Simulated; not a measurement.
Relaxed sheet of EuF2:

```xyz
3
Lattice="3.9132 0.0000 0.0000 -1.9566 3.3890 0.0000 0.0000 0.0000 32.0000" Properties=species:S:1:pos:R:3 pbc="T T F"
Eu    0.0000    0.0000   16.0000
F     0.0000    2.2593   16.9903
F     1.9566    1.1297   15.0097
```

Level of theory: DFT PBE+U+D3(BJ), scalar-relativistic, plane waves, PAW. Cutoff 420 eV; k points 9×9×1 on the computed 3-atom cell (Γ-centred); Gaussian smearing, width 0.02 eV; U_eff Eu 6.00 eV on the f shells (Löwdin-orthogonalised atomic orbitals); collinear spin with starting moments 7.4 0.0 0.0 μB. The sheet is isolated along c (Coulomb cut-off).

Atoms relax at each strain; gaps are the least on the k mesh and, where one was run, the band path; stress is positive in compression. Unstrained, the thickness is 1.981 Å; its gap was read on the k mesh alone and doesn't compare with the rows, so it is left out.

Under biaxial strain:

| strain (%) | ΔE (meV/cell) | σxx (N/m) | σyy (N/m) | gap | thickness (Å) |
| --- | --- | --- | --- | --- | --- |
| -4 | 71.7 | 2.29 | 2.29 | 2.79 eV | 2.169 |
| -2 | 17.7 | 1.10 | 1.10 | 2.72 eV | 2.074 |
| +2 | 16.2 | -0.96 | -0.96 | 2.64 eV | 1.890 |
| +4 | 63.9 | -1.82 | -1.82 | 2.63 eV | 1.801 |
| +7 | ? | ? | ? | ? | ? |

Task: Fill in the missing row.

Result: ΔE (meV/cell): 189.7, σxx (N/m): -2.93, σyy (N/m): -2.93, gap: 2.63 eV, thickness (Å): 1.674.

The state reached may not be the lowest one. Spin-orbit coupling is left out, which matters for the bands of heavy elements. The sheet is a generated trial structure of the 1T type, which may not exist.

The stresses at ±2 % give slopes of 51 (xx) and 51 N/m (yy), which are C11 + C12 and C22 + C12 of the sheet. The energy agrees: (ΔE₊ + ΔE₋)/(ε²·A) with A = 13.26 Å² is 102 N/m, against their sum of 103 N/m.

Wall-clock times with 3 atoms in the input, where recorded: PBE+U+D3(BJ) cell relaxation, 14 s; PBE+U+D3(BJ) relaxation (5 runs), 27 to 28 s each. They ran on 4 threads of Arm Neoverse V2. Launch command: `dft run input.yaml --threads 4 --pin off --max-ram 10240MiB --backend cpu --events-out ev --progress --plain --runs-dir out`. The times give a sense of scale, and aren't a controlled comparison. The hosts were shared with other jobs. The program was a development build.
